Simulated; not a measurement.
Computed with DFT PBE, scalar-relativistic, plane waves, PAW. Cutoff 420 eV, Γ-centred meshes of about 0.25 Å⁻¹ or finer for metals and 0.3 Å⁻¹ for insulators (2π included), Gaussian smearing. No spin polarisation.

All energies are static (0 K, no zero-point motion).

Two forms of Ba2HgW2 were relaxed alike.

A.

```yaml
crystal:
  lattice:
    - [3.70428, 0.00000, 0.00000]
    - [0.00000, 3.70428, 0.00000]
    - [0.00000, 0.00000, 10.91872]
  atoms:
    - { symbol: Ba, position: [0.50000, 0.50000, 0.76885] }
    - { symbol: Ba, position: [0.50000, 0.50000, 0.23115] }
    - { symbol: Hg, position: [0.00000, 0.00000, 0.00000] }
    - { symbol: W, position: [0.50000, 0.00000, 0.50000] }
    - { symbol: W, position: [0.00000, 0.50000, 0.50000] }
```

B.

```yaml
crystal:
  lattice:
    - [-1.84674, 1.84674, 10.99824]
    - [1.84674, -1.84674, 10.99824]
    - [1.84674, 1.84674, -10.99824]
  atoms:
    - { symbol: Ba, position: [0.38684, 0.38684, 0.00000] }
    - { symbol: Ba, position: [0.61316, 0.61316, 0.00000] }
    - { symbol: Hg, position: [0.00000, 0.00000, 0.00000] }
    - { symbol: W, position: [0.25000, 0.75000, 0.50000] }
    - { symbol: W, position: [0.75000, 0.25000, 0.50000] }
```

Problem. Which would you expect to be lower, and how large is the difference?

Solution. They are level within the accuracy (3 meV/atom apart, with A the lower in these runs). A has space group P4/mmm (No. 123), 30.0 Å³/atom and no gap on its mesh; B has space group I4/mmm (No. 139), 30.0 Å³/atom and no gap. Even the lower one lies +0.59 eV/atom against the reference forms of the elements (uncorrected), so neither is stable at this level. In A, around Ba lie 4 W at 3.47 Å, 4 Hg at 3.64 Å and 4 Ba at 3.70 Å; Hg has 8 Ba at 3.64 Å and 4 Hg at 3.70 Å; around W lie 4 W at 2.62 Å and 4 Ba at 3.47 Å. In B, Ba has 4 W at 3.53 Å, 4 Hg at 3.61 Å and 4 Ba at 3.69 Å; around Hg lie 8 Ba at 3.61 Å and 4 Hg at 3.69 Å; W has 4 W at 2.61 Å and 4 Ba at 3.53 Å. Both come from trial cells of a structure search, whose lowest cell (I4/mmm, 27.9 Å³/atom) lies 153 meV/atom below the lower of the two.

For metals, differences of a few meV/atom aren't resolved. Spin–orbit coupling, which can matter for Hg and W, is left out. A magnetic state wasn't ruled out in cells without spin, among them P4/mmm. Cells relaxed within their symmetry can be saddle points. Some types were kept out of the candidates beforehand, so the set may lack a known form.

Timing: 3 of the runs behind this (PBE cell relaxation; inputs of 5 atoms) needed 2.6 to 13 min of wall time each, on one thread of Intel Xeon at 2.5 GHz (Skylake/Cascade Lake). Launch command: `dft run input.yaml --threads 1 --pin off --max-ram 2560MiB --backend cpu --events-out ev --progress --plain --runs-dir out`. The hosts were shared, and the program was a development build.
